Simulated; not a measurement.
Nb₃B₂: from a trial structure to a relaxed crystal

Theory: DFT PBE, scalar-relativistic, plane waves, PAW.

The start puts Nb₃B₂ on the tetradymite structure type (R-3m, No. 166), with B in place of Bi, Nb in place of Te, at a guessed volume.

The final relaxation ran on this input, with the default PAW datasets:

```yaml
crystal:
  lattice:
    - [1.6155082649, 0.9327141316, 7.603415631]
    - [-1.6155082649, 0.9327141316, 7.603415631]
    - [0.0, -1.8654282633, 7.603415631]
  atoms:
    - { symbol: Nb, position: [0.0, 0.0, 0.0] }
    - { symbol: Nb, position: [0.2177688094, 0.2177688094, 0.2177688094] }
    - { symbol: Nb, position: [0.7822311906, 0.7822311906, 0.7822311906] }
    - { symbol: B, position: [0.3934633019, 0.3934633019, 0.3934633019] }
    - { symbol: B, position: [0.6065366981, 0.6065366981, 0.6065366981] }
basis:
  ecutwfc: 420
kpoints:
  mp_grid: { grid: [12, 12, 12] }
hamiltonian:
  xc: pbe
scf:
  occupations: { method: gaussian, width: 0.1 }
output:
  forces: true
  stress: true
  eigenvalues: true
relax:
  adjacent_minimum: "off"
  f_tol: 0.01
  max_steps: 80
  cell: { stress_tol: 0.05 }
```

Launched as:

```bash
dft run input.yaml --threads 1 --pin off --max-ram 2560MiB --backend cpu --events-out ev --progress --plain --runs-dir out
```

The run took 120 s on 1 thread of Arm Neoverse V1 (shared host), peak memory 0.54 GiB.

End of the output:

```
SCF converged after 7 iterations
Free energy (F): -13970.927520 eV
Harris-Foulkes:  -13970.927520 eV  (|F-HF|=0.00e0)
Internal energy: -13970.914251 eV  (E = F + TS)
E sigma→0 (E₀):  -13970.920885 eV
Entropy (-TS):   -0.013269 eV (-2.654 meV/atom)
Fermi energy:    15.708101 eV
--- Per-component energies (eV) ---
  E_band       = -230.996899
  E_kinetic    = 1277.378411
  E_local      = -2270.299284  (includes V_loc(G=0)·N_el)
  E_nonlocal   = 379.566800
  E_hartree    = 712.192569
  E_xc         = -591.572018
  E_vxc        = -715.991928  (∫ρ·V_xc dr)
  E_paw        = -9375.961042  (= ΣΔE_a)
  E_vpaw       = -326.036049  (= ΣTr[D̂ρ^β])
  E_aug_tail   = 0.000013  (compensation charges beyond the density's cutoff)
  E_ewald      = -4102.219700
  E_smearing   = -0.013269  (= −TS)
  E_closure    = 0.000000  (closes the sum)
  Σ components = -13970.927520   (vs F -13970.927520, Δ=0.00e0)
--- Forces (eV/Å), atoms counted from 1 ---
  atom   1  Nb     0.00000000     0.00000000     0.00000000
  atom   2  Nb     0.00000000     0.00000000     0.00387683
  atom   3  Nb     0.00000000     0.00000000    -0.00387683
  atom   4  B      0.00000000     0.00000000     0.00445341
  atom   5  B      0.00000000     0.00000000    -0.00445341
  max |Σ_I F_I| component: 1.73e-18 eV/Å
--- Stress (GPa, compression-positive) ---
        0.024458       0.000000       0.000000
        0.000000       0.024458       0.000000
        0.000000       0.000000      -0.034069
  P = ⅓ Tr σ = 0.0049 GPa (0.049 kbar)
--- Relaxed structure (5 steps of the walk, 4 accepted, 1 SCFs on fresh bases) ---
  F+E_penalty+E_count = -13970.92751970 eV   max|allowed force component| = 4.453e-3 eV/Å   (the final SCF, on the basis selected at the relaxed cell)
  cell:  # Å, volume = 68.9257 Å³
    - [1.614539, 0.932155, 7.632967]
    - [-1.614539, 0.932155, 7.632967]
    - [0.000000, -1.864309, 7.632967]
  atoms:
    - { symbol: Nb, position: [0.000000, 0.000000, 0.000000] }
    - { symbol: Nb, position: [0.218252, 0.218252, 0.218252] }
    - { symbol: Nb, position: [0.781748, 0.781748, 0.781748] }
    - { symbol: B, position: [0.393379, 0.393379, 0.393379] }
    - { symbol: B, position: [0.606621, 0.606621, 0.606621] }
```

Total energies depend on the potentials used, so only differences within one code and one set of settings carry meaning.

The result has space group R-3m (No. 166). Around Nb on Wyckoff site a (1 atom of the primitive cell) lie 6 B at 2.32 Å; Nb on Wyckoff site c (2 atoms of the primitive cell) is coordinated by 3 B at 2.25 Å; around B lie 6 Nb at 2.25–2.32 Å.

Against the elements it lies at -0.45 eV/atom. Formation energies are uncorrected and refer to the elements' standard structures at the same level.

The k mesh leaves about 4 meV/atom of noise in metals.

Symmetry constrained the relaxation, so the result can be a saddle point.